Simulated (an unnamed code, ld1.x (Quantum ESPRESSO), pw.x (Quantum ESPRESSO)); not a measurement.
# From atom to crystal: PAW potential for Ce (Z = 58)

```
Element                 : cerium (Ce)
Generator               : ld1.x (Quantum ESPRESSO) 7.5
Type                    : PAW
Functional              : PBE
Relativity              : scalar-relativistic
Frozen core             : [Kr] 4d10
Valence charge          : 12
Reference configuration : 4f1 5s2 5p6 5d0 6s0 6p0 (charge +3)
Partial waves           : 5s (bound): rcut 1.95, rcutus 2.05 bohr; 6s (bound, empty): rcut 1.95, rcutus 2.05 bohr; 5p (bound): rcut 2.85, rcutus 3.05 bohr; 6p (bound, empty): rcut 2.85, rcutus 3.05 bohr; 5d (bound, empty): rcut 2.60, rcutus 3.45 bohr; 5d channel at -0.1 Ry: rcut 2.60, rcutus 3.45 bohr; 4f (bound): rcut 1.60, rcutus 1.70 bohr; 4f channel at 3.15 Ry: rcut 1.60, rcutus 1.70 bohr
Local potential         : all-electron potential smoothed inside 1.85 bohr (lloc = -1)
Core correction         : none
Augmentation charge     : PSQ, inside the norm-conserving radii
```

Crystal test: fcc Ce in pw.x 7.5, no spin, 12³ k-points, Fermi–Dirac smearing 0.01 Ry, cutoffs 60/480 Ry. The lattice is a test structure that the element need not adopt, and mesh and smearing are coarse. Spin polarisation and strong correlation are left out, which matters for this element.

pw.x input:

```
&control
  calculation='scf', prefix='x', pseudo_dir='./', outdir='./tmp', tstress=.true., disk_io='none'
/
&system
  ibrav=0, nat=1, ntyp=1, ecutwfc=60, ecutrho=480, nbnd=14,
  occupations='smearing', smearing='fd', degauss=0.01
/
&electrons
  conv_thr=1e-09, mixing_beta=0.4, electron_maxstep=70
/
ATOMIC_SPECIES
Ce 1.0 Ce.UPF
CELL_PARAMETERS angstrom
  0.00000000 2.38453599 2.38453599
  2.38453599 0.00000000 2.38453599
  2.38453599 2.38453599 0.00000000
ATOMIC_POSITIONS crystal
Ce 0.0000 0.0000 0.0000
K_POINTS automatic
12 12 12 0 0 0
```

```bash
pw.x < Ce.scf.in > Ce.scf.out
```

**Question.** How does the run end?

**Answer.** Failed (cdiaghg: S matrix not positive definite). The atomic test gives a lowest overlap eigenvalue of -0.17 in the p channel. The largest radius (3.45 bohr) exceeds half the bond length (3.19 bohr), so the spheres overlap, which is one possible source of error among others. The ghost test of this file was not conclusive. Its overlap operator is not positive definite. Atomic configuration tests: test run stopped at test 5 of 7 (negative rho). The log shows:

```
Message from routine setup:
     using ibrav=0 with symmetry is DISCOURAGED, use correct ibrav instead
     lattice parameter (alat)  =       6.3726  a.u.
     unit-cell volume          =     182.9946 (a.u.)^3
     number of electrons       =        12.00
     number of Kohn-Sham states=           14
     kinetic-energy cutoff     =      60.0000  Ry
     charge density cutoff     =     480.0000  Ry
     scf convergence threshold =      1.0E-09
     Exchange-correlation= SLA  PW   PBX  PBC
     number of k points=    72  Fermi-Dirac smearing, width (Ry)=  0.0100
     iteration #  1     ecut=    60.00 Ry     beta= 0.40
     total energy              =    -482.26977953 Ry
     estimated scf accuracy    <       3.80974870 Ry
     iteration #  2     ecut=    60.00 Ry     beta= 0.40
     total energy              =    -481.54894081 Ry
     estimated scf accuracy    <       1.05591083 Ry
     iteration #  3     ecut=    60.00 Ry     beta= 0.40
     total energy              =    -482.19248265 Ry
     estimated scf accuracy    <       6.99903031 Ry
     iteration #  4     ecut=    60.00 Ry     beta= 0.40
     total energy              =    -481.46438849 Ry
     estimated scf accuracy    <       3.89061495 Ry
     iteration #  5     ecut=    60.00 Ry     beta= 0.40
     total energy              =    -481.95562136 Ry
     estimated scf accuracy    <       0.03966706 Ry
     iteration #  6     ecut=    60.00 Ry     beta= 0.40
     c_bands:  1 eigenvalues not converged
     Error in routine cdiaghg (51):
     S matrix not positive definite
```
